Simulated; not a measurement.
**Al: levels along high-symmetry lines**

```
CELL_PARAMETERS angstrom
0.00000 2.02003 2.02003
2.02003 0.00000 2.02003
2.02003 2.02003 0.00000
ATOMIC_POSITIONS crystal
Al 0.00000 0.00000 0.00000
```

Conventional cell: a = 4.040 Å, b = 4.040 Å, c = 4.040 Å, α = 90.00°, β = 90.00°, γ = 90.00°. Around Al (atom 1) lie 12 Al at 2.86 Å.

The cell was built from the fcc type and relaxed in the same program, and has space group Fm-3m; it needn't be a known or the stable phase.

All numbers below come from an electronic-structure code, DFT, r2SCAN, all-electron LAPW, scalar-relativistic.

The runs use a Γ-centred 17×17×17 k mesh, Fermi–Dirac smearing of 0.05 eV, basis error target 0.25 meV/atom, no spin polarisation.

Points in fractions of the reciprocal vectors of this cell: Γ (0, 0, 0), X (0.5, 0, 0.5), U (0.625, 0.25, 0.625), K (0.375, 0.375, 0.75), L (0.5, 0.5, 0.5), W (0.5, 0.25, 0.75). The path joins them by straight lines in the order Γ–X–U–K–Γ–L–W–X; legs that retrace an earlier one aren't tabulated. Energies are in eV from the Fermi level.

**Question.** List the levels at X between -8 and 5.5 eV.

**Answer.** -3.19, -1.66, 5.48.

**Question.** List the levels at U between -8 and 5.5 eV.

**Answer.** -2.08, -1.55, -0.28.

**Question.** List the levels at Γ between -8 and 5.5 eV.

**Answer.** none.

**Question.** What is the band gap?

**Answer.** none: with an odd electron count and no spin polarisation the bands can't all be full, a metal in this set-up (spin order or a larger cell could open a gap).

Timing: the run behind this took 5.8 s of wall time on one thread (processor not recorded). The program was a development build.
